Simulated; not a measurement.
# RbVCl3 (element-swapped structure): how the settings move a single-point run

How sensitive is a single-point run of RbVCl3 (element-swapped structure) to its settings? A reference run comes first, then three runs with altered input.

Program: an electronic-structure code. Level of theory: reference: DFT r2SCAN, plane waves, PAW, scalar-relativistic, no spin polarisation. These are calculated values, not measurements.

1 further run of the same task is left out (it didn't finish).

## (1) The starting structure

It takes space group P6_3/mmc (No. 194, hexagonal). The conventional cell has a = 7.185 Å, b = 7.185 Å, c = 5.994 Å, α = 90.00°, β = 90.00°, γ = 120.00°. Cl (site symmetry mm2) is surrounded by 2 V at 2.46 Å. Rb (site symmetry -6m2) has 12 Cl at 3.59 to 3.71 Å as nearest neighbours. V (site symmetry -3m) has 6 Cl at 2.46 Å as nearest neighbours.

As a file:

```cif
data_structure
_symmetry_space_group_name_H-M 'P6_3/mmc'
_symmetry_Int_Tables_number 194
_cell_length_a 7.1850
_cell_length_b 7.1850
_cell_length_c 5.9941
_cell_angle_alpha 90.000
_cell_angle_beta 90.000
_cell_angle_gamma 120.000
_cell_volume 267.99
loop_
_atom_site_label
_atom_site_type_symbol
_atom_site_symmetry_multiplicity
_atom_site_Wyckoff_symbol
_atom_site_fract_x
_atom_site_fract_y
_atom_site_fract_z
_atom_site_occupancy
Cl1 Cl 6 h 0.15710 0.31420 0.75000 1
Rb1 Rb 2 c 0.66667 0.33333 0.75000 1
V1 V 2 a 0.00000 0.00000 0.50000 1
```

## (2) Reference

File input.yaml:

```yaml
crystal:
  lattice:
    - [3.592509, 6.222406, 0.0]
    - [-3.592509, 6.222406, 0.0]
    - [0.0, 0.0, 5.994142]
  atoms:
    - { symbol: Cl, position: [0.1571, 0.1571, 0.25] }
    - { symbol: Cl, position: [0.8429, 0.3142, 0.75] }
    - { symbol: Cl, position: [0.6858, 0.1571, 0.25] }
    - { symbol: Cl, position: [0.8429, 0.8429, 0.75] }
    - { symbol: Cl, position: [0.1571, 0.6858, 0.25] }
    - { symbol: Cl, position: [0.3142, 0.8429, 0.75] }
    - { symbol: Rb, position: [0.6667, 0.6666, 0.25] }
    - { symbol: Rb, position: [0.3334, 0.3333, 0.75] }
    - { symbol: V, position: [0.0, 0.0, 0.0] }
    - { symbol: V, position: [0.0, 0.0, 0.5] }
  symmetry: { tolerance: 0.0003 }
kpoints:
  mp_grid: { grid: [3, 3, 3], shift: [0, 0, 0] }
magnetization:
  spin_polarized: false
scf:
  occupations: { method: fermi_dirac }
hamiltonian:
  pseudopotentials: { kind: paw }
  xc: r2scan
basis:
  ecutwfc: 500
output:
  forces: true
  stress: true
  eigenvalues: true
```

The run is started by

```sh
$ dft run input.yaml --threads 1 --pin off --max-ram 2560MiB --backend cpu --events-out ev --progress --plain --runs-dir out
```

## (3) Changed: occupations.method methfessel_paxton, occupations.width 0.3

Edit input.yaml of step 2 so:

```diff
@@ -22,3 +22,3 @@
 scf:
-  occupations: { method: fermi_dirac }
+  occupations: { method: methfessel_paxton, width: 0.3 }
 hamiltonian:
```

## (4) Changed: mixing.algorithm anderson, mixing.beta 0.3

Edit input.yaml of step 2 so:

```diff
@@ -23,2 +23,3 @@
   occupations: { method: fermi_dirac }
+  mixing: { algorithm: anderson, beta: 0.3 }
 hamiltonian:
```

## (5) Changing settings: ecutwfc 44.1 Ry

Edit input.yaml of step 2 so:

```diff
@@ -27,3 +27,3 @@
 basis:
-  ecutwfc: 500
+  ecutwfc: "44.1 Ry"
 output:
```

What does the calculation give? Wanted: for each run, ending; energy change; pressure; gap; force.

The runs gave:

| run | ending | energy change | pressure (GPa) | gap (eV) | force (eV/Å) | cycles | time |
| --- | --- | --- | --- | --- | --- | --- | --- |
| reference | converged | 0 | -2.2 | 0.00 | 0.09 | 9 | 14 s |
| 1: occupations.method methfessel_paxton, occupations.width 0.3 | converged | +2.0 meV/atom (σ→0) | -2.2 | 0.00 | 0.09 | 9 | 13 s |
| 2: mixing.algorithm anderson, mixing.beta 0.3 | converged | 0.0 meV/atom | -2.2 | 0.00 | 0.09 | 11 | 14 s |
| 3: ecutwfc 44.1 Ry | converged | -0.8 meV/atom | -2.2 | 0.00 | 0.08 | 9 | 18 s |

Residual by cycle in the longest SCF loop of each run; runs are numbered as in the table. The quantity is the density residual dr2, in eV.

| cycle | reference | run 1 | run 2 | run 3 |
| --- | --- | --- | --- | --- |
| 1 | 0.158 | 0.165 | 0.158 | 0.158 |
| 2 | 0.0423 | 0.0446 | 0.113 | 0.0414 |
| 3 | 0.0288 | 0.0319 | 0.0532 | 0.0281 |
| 4 | 0.00756 | 0.0098 | 0.0136 | 0.00742 |
| 5 | 0.00125 | 8.8e-4 | 0.00767 | 0.00104 |
| 6 | 7.7e-5 | 1.3e-4 | 0.00198 | 5.2e-5 |
| 7 | 4.1e-6 | 2.6e-6 | 1.5e-4 | 4.0e-6 |
| 8 | 1.4e-7 | 2.0e-7 | 4.1e-5 | 1.5e-7 |
| 9 | 5.7e-9 | 1.2e-8 | 5.6e-6 | 5.3e-9 |
| 10 | - | - | 8.0e-7 | - |
| 11 | - | - | 8.1e-8 | - |

**Reading.** The reference leaves spin out although V can carry a moment, so its state need not be the lowest.

Caveats on the reference run: its mesh is coarse for a cell with so small a gap or none; the structure is made up and not relaxed.

Timing: 4 of the runs behind this (inputs of 10 atoms) needed 13 to 18 s of wall time each, on one thread of Intel Xeon Platinum 8375C (Ice Lake). The hosts were shared, so the times are rough. The program was a development build.
